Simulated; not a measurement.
The calculation used DFT PBE, scalar-relativistic, plane waves, PAW. All cells share a 420 eV cutoff and Γ-centred k meshes spaced at most about 0.3 Å⁻¹ (about 0.25 or finer for metals, 2π included). No spin polarisation in the final relaxations.

Temperature and zero-point effects are left out.

Two forms of Pt₂Br were relaxed alike.

A.

Space group Fm-3m (No. 225). a = 6.198 Å, b = 6.198 Å, c = 6.198 Å, α = 90.00°, β = 90.00°, γ = 90.00°
| atom | site | symmetry | x | y | z |
| --- | --- | --- | --- | --- | --- |
| Pt | 8c | -43m | 0.2500 | 0.7500 | 0.7500 |
| Br | 4a | m-3m | 0.0000 | 0.0000 | 0.0000 |

B.

Space group P4/mmm (No. 123). a = 3.764 Å, b = 3.764 Å, c = 4.390 Å, α = 90.00°, β = 90.00°, γ = 90.00°
| atom | site | symmetry | x | y | z |
| --- | --- | --- | --- | --- | --- |
| Pt | 2e | mmm. | 0.5000 | 0.0000 | 0.5000 |
| Br | 1a | 4/mmm | 0.0000 | 0.0000 | 0.0000 |

Problem. Which is lower in energy, and by how much?

Solution. B is lower, by 0.41 eV/atom. A has the anti-fluorite type, space group Fm-3m (No. 225), 19.8 Å³/atom and no gap on its mesh; B has space group P4/mmm (No. 123), 20.7 Å³/atom and no gap. The lower one is the more open, so pressure narrows the difference. Even the lower one lies +0.67 eV/atom against the reference forms of the elements (uncorrected), so neither is stable at this level. In A, Pt has 4 Br at 2.68 Å and 6 Pt at 3.10 Å; around Br lie 8 Pt at 2.68 Å. In B, around Pt lie 4 Pt at 2.66 Å and 4 Br at 2.89 Å; around Br lie 8 Pt at 2.89 Å. Both come from invented guesses.

Spin–orbit coupling, which can matter for Pt, is left out. In Fm-3m, P4/mmm an odd number of electrons in the primitive cell allows no gap without spin; a larger cell or a magnetic state could open one. Cells relaxed within their symmetry can be saddle points.

Cost: of two of the runs behind this (PBE cell relaxation; inputs of 3 atoms), the shorter needed 19 s of wall time and the longer 1.9 min, on one thread of Arm Neoverse V1. Launch command: `dft run input.yaml --threads 1 --pin off --max-ram 2560MiB --backend cpu --events-out ev --progress --plain --runs-dir out`. The hosts were shared, so the times are rough. The program was a development build.
